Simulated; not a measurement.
# Lu, omega (AlB2-type): geometry optimisation

All numbers below come from an electronic-structure code, DFT, BLYP, plane waves (420 eV) with PAW, scalar-relativistic. (PAW data from PBE, frozen cores regenerated.)

k-point mesh 7×7×9, Fermi-Dirac smearing 0.1 eV, no spin polarisation. Cell and atoms relax.

Starting structure:

```xyz
3
Lattice="5.5034 0.0000 0.0000 -2.7517 4.7661 0.0000 0.0000 0.0000 3.3736" Properties=species:S:1:pos:R:3 pbc="T T T"
Lu    0.0000    0.0000    0.0000
Lu    0.0000    3.1774    1.6868
Lu    2.7517    1.5887    1.6868
```

What cell does the relaxation end in?

P6/mmm with a = 5.471 Å, c = 3.440 Å (c/a = 0.629); 29.73 Å³ per atom against 29.50 at the start (0.8 %).

How much energy does the relaxation gain?

2.9 meV per atom.

The BLYP relaxation behind this (3 atoms in its input) took 26 s on 2 threads of Arm Neoverse V1. The host was shared, so the time is rough. The program was a development build.
